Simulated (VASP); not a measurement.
The system is InAs.

```xyz
2
Lattice="0.0000 2.8414 2.8414 2.8414 0.0000 2.8414 2.8414 2.8414 0.0000" Properties=species:S:1:pos:R:3 pbc="T T T"
In    0.0000    0.0000    0.0000
As    2.8414    2.8414    2.8414
```

The cell was built by a generator and needn't be a form met in nature.

Base run:

| Item | Value |
| --- | --- |
| Program | VASP 6.6.1 |
| Functional | PBE |
| Potentials or basis | VASP PAW PBE potentials, release 64 (In_d, As) |
| Cutoff | 520 eV |
| k mesh | 6 × 6 × 6 |
| Occupations | fermi-dirac, width 0.02 eV |
| Spin | no spin polarisation |

Its results: band gap on the k mesh none (metal or under the smearing width); pressure 2.5 GPa.

Q: The run is repeated on the same cell with these changes: functional from PBE to HSE06; k mesh from 6 × 6 × 6 to 4 × 4 × 4. What comes out?

A: Band gap on the k mesh none (metal or under the smearing width); pressure 0.4 GPa.

Several settings changed at once, so the effect can't be laid on one alone.

Caveats: some runs use coarse meshes; the PAW data sets were made with another functional, which shifts forces and pressure a little (some runs).

Wall time of the runs with 2 atoms in the input: PBE single point, 12 s; HSE06 single point, 10 min. They ran on one MPI rank of AMD EPYC 7R43 (Zen 3). Launch command: `mpirun -np 1 vasp_std > vasp.out`. Each time covers all that its run computed. The hosts were shared with other jobs.
